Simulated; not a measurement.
**How settings move the G0W0 gap of MgTe (NiAs type)**

MgTe, NiAs type, relaxed with r2SCAN; one-shot G0W0 without spin-orbit coupling. Note: simulated data, non-magnetic, for a generated structure that need not be the stable one.

Space group P6_3/mmc (No. 194). a = 4.210 Å, b = 4.210 Å, c = 6.861 Å, α = 90.00°, β = 90.00°, γ = 120.00°
```json
{"atom": "Mg", "site": "2a", "symmetry": "-3m.", "x": "0.0000", "y": "0.0000", "z": "0.0000"}
{"atom": "Te", "site": "2c", "symmetry": "-6m2", "x": "0.3333", "y": "0.6667", "z": "0.2500"}
```

Gaps are read over the mesh points alone. G0W0 here is at a finite number of bands, screening cutoff and k mesh, not at the basis limit.

| start | potentials | frequency model | mesh | empty bands | screening cutoff (eV) | Kohn-Sham gap (eV) | G0W0 gap (eV) | rough cost |
| --- | --- | --- | --- | --- | --- | --- | --- | --- |
| PBE | PAW | contour deformation | 6×6×2 | 171 | 80 | 0.85 | 1.50 | 80 core-seconds |
| PBE | PAW | contour deformation | 6×6×2 | 396 | 140 | 0.85 | 1.64 | 7 core-minutes |
| PBE | PAW | contour deformation | 6×6×2 | 727 | 210 | 0.85 | 1.71 | 30 core-minutes |
| HSE06 | PAW | contour deformation | 6×6×2 | 396 | 140 | 1.50 | 1.95 | 21 core-minutes |
| LDA | PAW | contour deformation | 6×6×2 | 396 | 140 | 0.76 | 1.57 | 7 core-minutes |
| r2SCAN | PAW | contour deformation | 6×6×2 | 396 | 140 | 1.40 | 1.92 | 8 core-minutes |
| PBE | PAW | Godby-Needs pole | 6×6×2 | 396 | 140 | 0.85 | 1.61 | 8 core-minutes |
| PBE | PAW | contour deformation | 6×6×4 | 171 | 80 | 0.85 | 1.49 | 3 core-minutes |

G0W0 moves the gap on the mesh from 0.85 eV (PBE) to 1.71 eV (Γ to K). Renormalisation factors Z lie between 0.74 and 0.79.

Raising bands and cutoff together moves the gap by +0.14 eV (80 to 140 eV), then +0.07 eV (140 to 210 eV); the last step is still large, so the basis limit isn't reached. Starting from HSE06 (1.50 eV against PBE's 0.85 eV) gives 1.95 eV, +0.31 eV from G0W0@PBE at the same screening cutoff. Starting from LDA (0.76 eV against PBE's 0.85 eV) gives 1.57 eV, -0.07 eV from G0W0@PBE at the same screening cutoff. Starting from r2SCAN (1.40 eV against PBE's 0.85 eV) gives 1.92 eV, +0.28 eV from G0W0@PBE at the same screening cutoff. The Godby-Needs plasmon pole differs from contour deformation by -0.03 eV. A 6×6×4 mesh in place of 6×6×2 changes the opening over PBE by -0.01 eV (the gap on the mesh by -0.01 eV). r2SCAN runs take a wave cutoff of 500 eV.

Hardware used for the timed runs behind this: 2 threads of Intel Xeon 6975P-C (Granite Rapids). The hosts were shared, and the program was a development build.
